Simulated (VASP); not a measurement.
# ZrH (Pmmm) in VASP: relaxation of cell and atoms with PBE

Aim: the relaxation of cell and atoms of ZrH with PBE.

Program: VASP 6.6.1. These are calculated values, not measurements. Logs are shortened: lines on timing, memory, paths and dates and some standing lists are left out, and cuts for length are marked.

## Step 1: Starting point

It takes space group Pmmm (No. 47, orthorhombic). The conventional cell has a = 2.411 Å, b = 3.169 Å, c = 3.638 Å, α = 90.00°, β = 90.00°, γ = 90.00°. Zr (site symmetry mmm) is surrounded by 2 H at 1.82 Å. H (site symmetry mmm) has 2 Zr at 1.82 Å as nearest neighbours.

The cell was built by a generator and needn't be a form met in nature.

## Step 2: Relaxation of cell and atoms, PBE

INCAR reads:

```
ALGO = Fast
EDIFF = 1E-4
EDIFFG = -0.08
ENCUT = 520
GGA = PE
IBRION = 2
ISIF = 3
ISMEAR = 0
LASPH = T
LCHARG = F
LREAL = F
LWAVE = F
NELM = 60
NSW = 24
PREC = Normal
SIGMA = 0.15
```

KPOINTS reads:

```
k-points
0
Gamma
  8 7 6
```

POSCAR reads:

```
ZrH
1.0
    2.4106751100      0.0000000000      0.0000000000
    0.0000000000      3.1692390100      0.0000000000
    0.0000000000      0.0000000000      3.6377892000
Zr H
1 1
Direct
    0.5000000000      0.0000000000      0.0000000000
    0.5000000000      0.0000000000      0.5000000000
```

Potentials or basis: VASP PAW PBE potentials, release 64 (Zr_sv, H).

The run is started by

```bash
> cat potpaw_PBE.64/Zr_sv/POTCAR potpaw_PBE.64/H/POTCAR > POTCAR
> mpirun -np 1 vasp_std > vasp.out
```

OUTCAR:

```text
EDIFF = 1E-4
   EDIFFG = -0.08
   ENCUT = 520
   GGA = PE
   IBRION = 2
   ISIF = 3
   ISMEAR = 0
   LASPH = T
   LREAL = F
   NELM = 60
   NSW = 24
   PREC = Normal

 ion  position               nearest neighbor table
   1  0.500  0.000  0.000-   2 1.82   2 1.82
   2  0.500  0.000  0.500-   1 1.82   1 1.82

  LATTYP: Found a simple orthorhombic cell.
 ALAT       =     2.4106751100
 B/A-ratio  =     1.3146686573
 C/A-ratio  =     1.5090333761

  Lattice vectors:

 A1 = (   2.4106751100,   0.0000000000,   0.0000000000)
 A2 = (   0.0000000000,   3.1692390100,   0.0000000000)
 A3 = (   0.0000000000,   0.0000000000,   3.6377892000)

Analysis of symmetry for initial positions (statically):
=====================================================================
 Subroutine PRICEL returns:
 Original cell was already a primitive cell.

 Routine SETGRP: Setting up the symmetry group for a
 simple orthorhombic supercell.

 Subroutine GETGRP returns: Found  8 space group operations
 (whereof  8 operations were pure point group operations)
 out of a pool of  8 trial point group operations.

The static configuration has the point symmetry D_2h.

Analysis of symmetry for dynamics (positions and initial velocities):
=====================================================================
 Subroutine PRICEL returns:
 Original cell was already a primitive cell.

 Routine SETGRP: Setting up the symmetry group for a
 simple orthorhombic supercell.

 Subroutine GETGRP returns: Found  8 space group operations
 (whereof  8 operations were pure point group operations)
 out of a pool of  8 trial point group operations.

The dynamic configuration has the point symmetry D_2h.

 Subroutine INISYM returns: Found  8 space group operations
 (whereof  8 operations are pure point group operations),
 and found     1 'primitive' translations

----------------------------------------------------------------------------------------

                                     Primitive cell

  volume of cell :      27.7927

  direct lattice vectors                    reciprocal lattice vectors
     2.410675110  0.000000000  0.000000000     0.414821556  0.000000000  0.000000000
     0.000000000  3.169239010  0.000000000     0.000000000  0.315533160  0.000000000
     0.000000000  0.000000000  3.637789200     0.000000000  0.000000000  0.274892234

  length of vectors
     2.410675110  3.169239010  3.637789200     0.414821556  0.315533160  0.274892234

  position of ions in fractional coordinates (direct lattice)
     0.500000000  0.000000000  0.000000000
     0.500000000  0.000000000  0.500000000

  ion indices of the primitive-cell ions
   primitive index   ion index
                 1           1
                 2           2

----------------------------------------------------------------------------------------

 KPOINTS: k-points

Automatic generation of k-mesh.
 Grid dimensions read from file:
 generate k-points for:    8    7    6

 Generating k-lattice:

  Cartesian coordinates                     Fractional coordinates (reciprocal lattice)
     0.051852694  0.000000000  0.000000000     0.125000000  0.000000000  0.000000000
     0.000000000  0.045076166  0.000000000     0.000000000  0.142857143  0.000000000
     0.000000000  0.000000000  0.045815372     0.000000000  0.000000000  0.166666667

  Length of vectors
     0.051852694  0.045076166  0.045815372

  Shift w.r.t. Gamma in fractional coordinates (k-lattice)
     0.000000000  0.000000000  0.000000000

 Subroutine IBZKPT returns following result:
 ===========================================

 Found     80 irreducible k-points:

 Following reciprocal coordinates:
            Coordinates               Weight
  0.000000  0.000000  0.000000      1.000000
  0.125000  0.000000  0.000000      2.000000
  0.250000  0.000000  0.000000      2.000000
  0.375000  0.000000  0.000000      2.000000
  0.500000  0.000000  0.000000      1.000000
  0.000000  0.142857  0.000000      2.000000
[... 16 lines left out ...]
  0.250000  0.000000  0.166667      4.000000
  0.375000  0.000000  0.166667      4.000000
 [... further k-points ...]
   k-points           NKPTS =     80   k-points in BZ     NKDIM =     80   number of bands    NBANDS=     10
   number of dos      NEDOS =    301   number of ions     NIONS =      2
   total plane-waves  NPLWV =   5040
   dimension x,y,z NGX =    14 NGY =   18 NGZ =   20
   dimension x,y,z NGXF=    28 NGYF=   36 NGZF=   40
   ions per type =               1   1
   NGX,Y,Z   is equivalent  to a cutoff of   9.65,  9.44,  9.14 a.u.
   NGXF,Y,Z  is equivalent  to a cutoff of  19.31, 18.88, 18.28 a.u.
 SYSTEM =  unknown system
   PREC   = normal    normal or accurate (medium, high low for compatibility)
   ISTART =      0    job   : 0-new  1-cont  2-samecut
   ICHARG =      2    charge: 1-file 2-atom 10-const
   ISPIN  =      1    spin polarized calculation?
   LNONCOLLINEAR =      F non collinear calculations
   LSORBIT =      F    spin-orbit coupling
   LASPH  =      T    aspherical Exc in radial PAW
   ENCUT  =  520.0 eV  38.22 Ry    6.18 a.u.   4.48  5.89  6.76*2*pi/ulx,y,z
   NELM   =     60;   NELMIN=  2; NELMDL= -5     # of ELM steps
   EDIFF  = 0.1E-03   stopping-criterion for ELM
   LREAL  =      F    real-space projection
   EDIFFG = -.8E-01   stopping-criterion for IOM
   NSW    =     24    number of steps for IOM
   IBRION =      2    ionic relax: 0-MD 1-quasi-New 2-CG
   NFREE  =      1    steps in history (QN), initial steepest desc. (CG)
   ISIF   =      3    stress and relaxation
   ISYM   =      2    0-nonsym 1-usesym 2-fastsym
   POTIM  = 0.5000    time-step for ionic-motion
   TEBEG  =    0.0;   TEEND  =   0.0 temperature during run
   PSTRESS=    0.0 pullay stress
   NELECT =      13.0000    total number of electrons
   NUPDOWN=      -1.0000    fix difference up-down
   EMIN   =  10.00;   EMAX   =-10.00  energy-range for DOS
   EFERMI =   0.00;   METHOD = LEGACY
   ISMEAR =     0;   SIGMA  =   0.15  broadening in eV -4-tet -1-fermi 0-gaus
   EFERMI_NEDOS =   21; number of points for ismear=-14 and -15
   IALGO  =     68    algorithm
   IMIX   =      4    mixing-type and parameters
     AMIX     =   0.40;   BMIX     =  1.00
     AMIX_MAG =   1.60;   BMIX_MAG =  1.00
  volume/ion in A,a.u.               =      13.90        93.78
  Fermi-wavevector in a.u.,A,eV,Ry     =   1.270805  2.401473 21.972662  1.614945
  Thomas-Fermi vector in A             =   2.403772
   LORBIT       =      0    0 simple, 1 ext, 2 COOP (PROOUT), +10 PAW based schemes
   GGA     = PE    functional components
   LHFCALC =     F    Hartree Fock is set to
   AEXX    =    0.0000 exact exchange contribution
   IVDW    =     0    specifies the selected vdW correction
   LEPSILON=     F    determine dielectric tensor
   LRPA    =     F    only Hartree local field effects (RPA)
 conjugate gradient relaxation of ions
 non-spin polarized calculation
 RMM-DIIS sequential band-by-band and
 Gauss-broadening in eV      SIGMA  =   0.15
  energy-cutoff  :      520.00
  volume of cell :       27.79
 maximum number of plane-waves:       766
   NGX =  9   NGY = 11   NGZ = 13

--------------------------------------- Ionic step        1  -------------------------------------------

 number of electron      13.0000001 magnetization

 Free energy of the ion-electron system (eV)
  ---------------------------------------------------
  ext. energy  EPLUGINS =         0.00000000
  ---------------------------------------------------
  free energy    TOTEN  =       -10.06669180 eV

  energy without entropy =      -10.04310359  energy(sigma->0) =      -10.05489770

 E-fermi :   6.6305     XC(G=0): -10.4233

 val. band max:        6.6284266669   @ k =   0.1250   0.2857   0.1667
 cond. band min:       6.6574767243   @ k =   0.3750   0.1429   0.5000
 fundamental gap:      0.0290500574
 Fermi energy:         6.6304999408

 k-point     1 :       0.0000    0.0000    0.0000
  band No.  band energies     occupation
      1     -41.8313      2.00000
      2     -19.7264      2.00000
      3     -19.4897      2.00000
      4     -17.3829      2.00000
      5      -0.4145      2.00000
      6       3.9661      2.00000
      7       4.9451      2.00000
      8      10.2283      0.00000
      9      14.1423      0.00000
     10      14.5932      0.00000
[... 287 lines left out ...]
 k-point    24 :       0.3750    0.0000    0.1667
  band No.  band energies     occupation
      1     -41.0869      2.00000
      2     -21.3393      2.00000
      3     -19.2331      2.00000
      4     -18.9560      2.00000
      5       2.4643      2.00000
      6       6.1012      2.00000
      7       6.7316      0.34059
      8       7.7323      0.00000
      9      11.1134      0.00000
     10      11.2476      0.00000

 [... further k-points ...]
[... 5 lines left out ...]
  --------------------------------------------------------------------------------------
  -------------------------------------------------------------------------------------
  Total        7.9421155      0.2359840      3.6826669      0.0000000      0.0000000      0.0000000
  in kB      457.8419419     13.6038547    212.2960025      0.0000000      0.0000000      0.0000000
  external PRESSURE =     227.9139330 kB  Pullay stress =       0.0000000 kB
[... 273 lines left out ...]
  energy  without entropy=      -10.8470025053  energy(sigma->0) =      -10.85399875

--------------------------------------- Ionic step        9  -------------------------------------------

 number of electron      13.0000007 magnetization

 Free energy of the ion-electron system (eV)
  ---------------------------------------------------
  ext. energy  EPLUGINS =         0.00000000
  ---------------------------------------------------
  free energy    TOTEN  =       -10.86081972 eV

  energy without entropy =      -10.84677631  energy(sigma->0) =      -10.85379802

 E-fermi :   5.2767     XC(G=0):  -9.6590

 val. band max:        5.2427872598   @ k =   0.3750   0.4286   0.3333
 cond. band min:       5.2862726041   @ k =   0.0000   0.2857   0.3333
 fundamental gap:      0.0434853443
 Fermi energy:         5.2766767096

 k-point     1 :       0.0000    0.0000    0.0000
  band No.  band energies     occupation
      1     -43.5946      2.00000
      2     -21.6096      2.00000
      3     -21.1215      2.00000
      4     -21.0670      2.00000
      5      -1.2274      2.00000
      6       2.4712      2.00000
      7       3.9588      2.00000
      8       9.1877      0.00000
      9       9.3094      0.00000
     10      10.4917      0.00000
[... 287 lines left out ...]
 k-point    24 :       0.3750    0.0000    0.1667
  band No.  band energies     occupation
      1     -43.4900      2.00000
      2     -21.9595      2.00000
      3     -21.5482      2.00000
      4     -21.0382      2.00000
      5       0.5384      2.00000
      6       4.0737      2.00000
      7       5.0706      1.94800
      8       6.8299      0.00000
      9       8.0596      0.00000
     10       9.3782      0.00000

 [... further k-points ...]
[... 5 lines left out ...]
  --------------------------------------------------------------------------------------
  -------------------------------------------------------------------------------------
  Total        0.0609189      0.0443339      0.1237985     -0.0000000      0.0000000      0.0000000
  in kB        2.8894621      2.1028140      5.8719204     -0.0000000      0.0000000      0.0000000
  external PRESSURE =       3.6213988 kB  Pullay stress =       0.0000000 kB
[... 17 lines left out ...]
  FREE ENERGIE OF THE ION-ELECTRON SYSTEM (eV)
  ---------------------------------------------------
  free  energy   TOTEN  =       -10.8608197200 eV

  energy  without entropy=      -10.8467763118  energy(sigma->0) =      -10.85379802

 reached required accuracy - stopping structural energy minimisation
```

It took 25 s on 1 thread of Intel Xeon 6975P-C (Granite Rapids), shared host; peak memory 0.13 GiB.

Results:

| Quantity | Value |
| --- | --- |
| Free energy | -10.8608 eV |
| Relaxed volume | 16.89 Å³/atom |
| Relaxed cell | a = 2.948 Å, b = 2.983 Å, c = 3.842 Å, α = 90.00°, β = 90.00°, γ = 90.00° |
| Space group after relaxing (to 0.05 Å) | P4/mmm (No. 123) |
| Energy gained by relaxing | 397.1 meV/atom |
| Ionic steps | 9 |
| Pressure after relaxing | 0.4 GPa |
| Band gap on the k mesh | none (metal or under the smearing width) |

The path:
| step | energy change (eV) | largest force (eV/Å) | pressure (GPa) | volume (Å³) |
| --- | --- | --- | --- | --- |
| 1 | 0.0000 | 0.0000 | 22.79 | 27.79 |
| 2 | -0.7328 | 0.0000 | -3.43 | 36.26 |
| 3 | -0.7379 | 0.0000 | -2.63 | 35.47 |
| 4 | -0.7782 | 0.0000 | -0.39 | 34.41 |
| 5 | -0.7805 | 0.0000 | 0.42 | 33.98 |
| 6 | -0.7928 | 0.0000 | 0.27 | 33.82 |
| 7 | -0.7931 | 0.0000 | 0.36 | 33.68 |
| 8 | -0.7943 | 0.0000 | 0.41 | 33.73 |
| 9 | -0.7941 | 0.0000 | 0.36 | 33.78 |

Final structure:
```
Zr H
1.0
     2.94764    0.00000    0.00000
     0.00000    2.98292    0.00000
     0.00000    0.00000    3.84176
Zr H
1 1
Direct
  0.50000 0.00000 0.00000
  0.50000 0.00000 0.50000
```

Levels at points of the mesh, in eV from the Fermi level:
```csv
k point,band 4,band 5,band 6,band 7,band 8,band 9,band 10
"(0.00, 0.00, 0.00)",-26.34,-6.50,-2.81,-1.32,3.91,4.03,5.22
"(0.50, 0.00, 0.00)",-26.30,-4.96,-0.94,0.28,0.78,2.45,4.32
"(0.00, 0.00, 0.50)",-26.34,-3.91,-2.85,-1.19,2.67,3.20,3.35
"(0.50, 0.00, 0.50)",-26.30,-2.11,-1.76,-0.77,2.55,3.36,3.76
```

Caveat: the volume moved by over 15 % at a fixed basis, so the end points are rough; the relaxation stopped at a loose force limit of 0.08 eV/Å, so its end isn't a converged minimum.
